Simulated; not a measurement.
**⁹¹Zr NMR of the central transition in ZrSe3 at a changed volume**

Cell: an entry of the Crystallography Open Database (COD), relaxed with PBE at fixed cell and then changed (volume scaled by 1.06, ions relaxed).

Space group P2_1/m (No. 11); a = 5.5161, b = 3.8439, c = 9.6353 Å, β = 97.50°.

```csv
site,Wyckoff,site symmetry,x,y,z
Zr,2e,m,0.7153,0.2500,0.3467
Se3,2e,m,0.8892,0.7500,0.1770
Se5,2e,m,0.4600,0.7500,0.1806
Se7,2e,m,0.7626,0.7500,0.5536
```

One atom of each set is listed.

Computed with an electronic-structure code: DFT, PBE, plane waves and PAW, scalar-relativistic, 420 eV cutoff, Γ-centred 8×12×5 k-points, Fermi–Dirac smearing 0.02 eV.

⁹¹Zr has I = 5/2 and Q = -176.0 mb (Pyykkö 2018); at 35.2 T its Larmor frequency is ν₀ = 139.9 MHz. Only the quadrupole interaction is simulated: positions count from each site's isotropic chemical shift, and J coupling is left out, as are shift anisotropy and dipolar coupling, which fast spinning averages.

Simulated pattern of one Zr site (fast magic-angle spinning, Gaussian broadening 0.09 kHz):

```tsv
offset (kHz)	height
-2.013	0
-1.929	4
-1.845	8
-1.761	8
-1.677	8
-1.593	9
-1.508	9
-1.424	10
-1.340	23
-1.256	51
-1.172	78
-1.088	85
-1.003	65
-0.919	58
-0.835	56
-0.751	56
-0.667	58
-0.583	64
-0.499	76
-0.414	100
-0.330	87
-0.246	64
-0.162	24
-0.078	1
```

Problem. Which |C_Q| and η does the pattern imply?

Solution. The pattern spans 1.76 kHz before broadening and its centre of gravity is at -0.780 kHz, which fixes P_Q; the places of the horns and steps fix η. That gives P_Q = 4.27 MHz, |C_Q| = 4.24 MHz and η = 0.20. The sign of C_Q can't be read from the pattern.

Without spin–orbit coupling (the program notes it for Zr) the gradients can shift by some per cent, and by up to a factor of two, as the program warns.

The run behind this (8 atoms in its input) took 7.3 min of wall time on one thread of Arm Neoverse V2, with a peak memory of 1.8 GiB. The command was `dft run input.yaml --threads 1 --pin off --max-ram 3072MiB --backend cpu --events-out ev --progress --plain --runs-dir out`. The host was shared, and the program was a development build.
